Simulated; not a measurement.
**Structure search for CaZr₃N₂**

Computed with DFT PBE, scalar-relativistic, plane waves, PAW. All cells share a 420 eV cutoff and Γ-centred k meshes spaced at most about 0.3 Å⁻¹ (about 0.25 or finer for metals, 2π included). No spin polarisation.

The zero of energy is the elements' standard structures at the same level (N₂ as a molecule); no fitted shifts are applied.

Temperature and zero-point effects are left out. The comparison covers the computed candidates alone.

Invented guesses were relaxed alike, and ends that match in structure were merged. ΔE counts from the first row. Coordination counts N atoms around Ca and Zr (those within 1.25 times the shortest such distance or 1.15 times the sum of covalent radii, 1.27 where that leaves under three; a plus sign parts nearer from farther groups; the shortest distance is added where it exceeds 1.18 times the sum of covalent radii; a slash parts the counts of unlike sites). The ends were matched against large subsets of the Crystallography Open Database and the Materials Project, so a missing match doesn't prove that a structure is unreported.

```csv
#,reached from,type and space group,atoms,Å³/atom,coordination,ΔE (meV/atom),gap on mesh (eV),in databases
1,LaB2Rh3 type (P6/mmm),P6/mmm (No. 191),6,17.0,"Ca 6 from 3.5 Å, Zr 4",0,0.00,no match
2,random cell,R-3m (No. 166),6,20.6,"Ca 2, Zr 2",120,0.00,no match
3,MgSc3Ru2 type (P4/mmm),P4/mmm (No. 123),6,16.6,"Ca 2+8 from 4.2 Å, Zr 4/8",380,0.00,no match
4,random cell,P6/mmm (No. 191),6,23.8,"Ca 6 from 4.1 Å, Zr 2",519,0.00,no match
5,Hf2CuSb3 type (P-4m2),P-4m2 (No. 115),6,15.0,"Ca 4, Zr 4/5",796,0.00,no match
```

The lowest: Space group P6/mmm (No. 191), hexagonal, a = 6.135 Å, c = 3.128 Å. Around Ca lie 2 Ca at 3.13 Å, 12 Zr at 3.44 Å and 6 N at 3.54 Å; Zr is surrounded by 4 N at 2.36 Å, 6 Zr at 3.07–3.13 Å and 4 Ca at 3.44 Å; N is surrounded by 6 Zr at 2.36 Å, 2 N at 3.13 Å, 3 N at 3.54 Å and 3 Ca at 3.54 Å. Its energy over the elements is −0.70 eV/atom. Whether it is stable depends on the other phases of the system, which aren't compared here. An observed structure of this formula, if there is one, may be missing.

Space group P6/mmm (No. 191). a = 6.135 Å, b = 6.135 Å, c = 3.128 Å, α = 90.00°, β = 90.00°, γ = 120.00°
| atom | site | symmetry | x | y | z |
| --- | --- | --- | --- | --- | --- |
| Ca | 1a | 6/mmm | 0.0000 | 0.0000 | 0.0000 |
| Zr | 3g | mmm | 0.5000 | 0.0000 | 0.5000 |
| N | 2c | -6m2 | 0.3333 | 0.6667 | 0.0000 |

The second: Space group R-3m (No. 166), trigonal, a = 7.103 Å, c = 8.492 Å. Around Ca lie 2 N at 2.40 Å and 12 Zr at 3.50–3.55 Å; around Zr lie 2 N at 2.10 Å, 4 Ca at 3.50–3.55 Å and 8 Zr at 3.50–3.55 Å; N is surrounded by 3 Zr at 2.10 Å and 1 Ca at 2.40 Å. Counting N atoms around Ca and Zr, the first has Ca 6 from 3.5 Å, Zr 4 and the second has Ca 2, Zr 2. Cells relaxed within their symmetry can be saddle points. Some candidate types were left out of the draw beforehand, so a known form may be missing.
